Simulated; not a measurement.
The calculation used DFT PBE, scalar-relativistic, plane waves, PAW. All cells share a 420 eV cutoff and Γ-centred k meshes spaced about 0.3 Å⁻¹ or finer (0.25 for metals, 2π included). No spin polarisation in the final relaxations.

Temperature and zero-point effects are left out. All come from trial cells, and lower structures may exist.

Question: These unrelaxed guesses for BeSn2S3 are each relaxed within their symmetry. Order them by the energy at which they end, lowest first.
A.

```cif
data_structure
_symmetry_space_group_name_H-M 'Pm'
_symmetry_Int_Tables_number 6
_cell_length_a 5.0470
_cell_length_b 3.5847
_cell_length_c 6.0107
_cell_angle_alpha 90.000
_cell_angle_beta 92.421
_cell_angle_gamma 90.000
_cell_volume 108.65
loop_
_atom_site_label
_atom_site_type_symbol
_atom_site_symmetry_multiplicity
_atom_site_Wyckoff_symbol
_atom_site_fract_x
_atom_site_fract_y
_atom_site_fract_z
_atom_site_occupancy
Be1 Be 1 b 0.69583 0.50000 0.13497 1
Sn1 Sn 1 b 0.49188 0.50000 0.50725 1
Sn2 Sn 1 a 0.01063 0.00000 0.99240 1
S1 S 1 b 0.30422 0.50000 0.86669 1
S2 S 1 a 0.20891 0.00000 0.36826 1
S3 S 1 a 0.78851 0.00000 0.63043 1
```

B.

```cif
data_structure
_symmetry_space_group_name_H-M 'P1'
_symmetry_Int_Tables_number 1
_cell_length_a 3.5981
_cell_length_b 4.9121
_cell_length_c 8.3493
_cell_angle_alpha 79.094
_cell_angle_beta 83.680
_cell_angle_gamma 74.508
_cell_volume 139.36
loop_
_atom_site_label
_atom_site_type_symbol
_atom_site_symmetry_multiplicity
_atom_site_Wyckoff_symbol
_atom_site_fract_x
_atom_site_fract_y
_atom_site_fract_z
_atom_site_occupancy
Be1 Be 1 a 0.13670 0.67129 0.01488 1
Sn1 Sn 1 a 0.33579 0.05416 0.04607 1
Sn2 Sn 1 a 0.65399 0.03269 0.73998 1
S1 S 1 a 0.34669 0.53346 0.75130 1
S2 S 1 a 0.90903 0.48239 0.24063 1
S3 S 1 a 0.20920 0.89496 0.57750 1
```

Answer: B (ends in Cm, 0 meV/atom), A (ends in Pm, 47 meV/atom).

No dispersion correction is applied, so the spacing and binding between layers, chains or molecules are poorly described (Cm, Pm), and this can change margins and order among such cells. With atoms moved at random, Pm (by 45 meV/atom) fell into a lower structure; Cm came back. Some types were kept out of the candidates beforehand, so the set may lack a known form.

Timing: 4 of the runs behind this (inputs of 6 atoms; 2 unconverged or failed) lasted 31 s to 4.3 min of wall time each, on one thread of Intel Xeon Platinum 8559C (Emerald Rapids). Launch command: `dft run input.yaml --threads 1 --pin off --max-ram 2560MiB --backend cpu --events-out ev --progress --plain --runs-dir out`. The hosts were shared with other jobs. The program was a development build.
